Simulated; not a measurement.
# Th2S3 in the Bi2Te3-type structure

The computed numbers are results of PBE, scalar-relativistic (no spin polarisation) in a plane-wave PAW code at 420 eV, Γ-centred 8×8×8 mesh, 0.05 eV Gaussian smearing; PAW files: the program's generated set soft_2.

```cif
data_structure
_symmetry_space_group_name_H-M 'P 1'
_symmetry_Int_Tables_number 1
_cell_length_a 10.5660
_cell_length_b 10.5660
_cell_length_c 10.5660
_cell_angle_alpha 22.434
_cell_angle_beta 22.434
_cell_angle_gamma 22.434
_cell_volume 150.67
loop_
_atom_site_label
_atom_site_type_symbol
_atom_site_fract_x
_atom_site_fract_y
_atom_site_fract_z
_atom_site_occupancy
Th1 Th 0.38743 0.38743 0.38743 1
Th2 Th 0.61257 0.61257 0.61257 1
S1 S 0.00000 0.00000 0.00000 1
S2 S 0.23242 0.23242 0.23242 1
S3 S 0.76758 0.76758 0.76758 1
```

The cell came from substitution into a structure type; whether the compound takes it is for experiment to say.

Path: Γ–T–H2 | H0–L–Γ–S0 | S2–F–Γ, with Γ = (0.000, 0.000, 0.000), T = (0.500, 0.500, 0.500), H2 = (0.824, 0.176, 0.500), H0 = (0.500, -0.176, 0.176), L = (0.500, 0.000, 0.000), S0 = (0.338, -0.338, 0.000), S2 = (0.662, 0.000, 0.338), F = (0.500, 0.000, 0.500) in reciprocal vectors of the calculation's cell.

Q: Is it a metal or an insulator, and if it has a gap, where are the band edges on this path?

A: A metal: bands cross the Fermi level.

Levels between -5 and 3 eV from the Fermi level at the path's named points:
```tsv
point	below E_F (eV)	above E_F (eV)
Γ	-4.91 -4.91 -3.84 -3.34 -3.34 -2.89 -2.80 -2.80	0.10 0.37 0.37 1.14 1.78 1.78 1.85 1.93 1.93 2.02 2.02 2.12 2.55 2.57 2.82 2.82
T	-4.91 -4.91 -3.54 -3.33 -3.33 -3.19 -2.81 -2.81	0.10 0.37 0.37 1.09 1.79 1.79 1.86 1.94 1.94 2.01 2.01 2.27 2.55 2.57 2.82 2.82
H2 and H0	-4.68 -3.56 -3.41 -2.87 -2.79 -2.77 -2.72	0.39 0.40 0.56 1.36 1.58 1.68 1.73 1.97 2.00 2.15 2.16 2.31 2.34 2.34
L	-4.76 -4.59 -3.98 -3.01 -2.99 -2.80 -2.61 -2.57 -0.90	1.25 1.38 1.39 1.67 1.86 1.90 1.97 2.01 2.06 2.18 2.38 2.44 2.47
S0 and S2	-4.68 -3.56 -3.40 -2.87 -2.79 -2.77 -2.73	0.40 0.47 0.48 1.36 1.59 1.67 1.73 1.97 2.00 2.15 2.16 2.31 2.34 2.34
F	-4.77 -4.59 -3.91 -3.04 -2.96 -2.89 -2.64 -2.55 -0.83	1.23 1.40 1.42 1.66 1.83 1.88 1.98 2.00 2.06 2.17 2.37 2.44 2.47
```

A formal count (Th⁴⁺, S²⁻) leaves 2 electrons a formula unit beyond the anions' closed shells. They go into the bands above the anion p states, which fits the metal found.

No spin–orbit coupling, a notable omission for heavy elements. The structure is built of weakly bound layers, and this functional has no dispersion term, so their spacing and all that hangs on it (volume, the soft elastic constants, low modes, dielectric constants) are poorly given.

Time and hardware: the PBE single point behind this (5 atoms in its input) took 80 s of wall time on 4 threads (processor not recorded). The program was a development build.
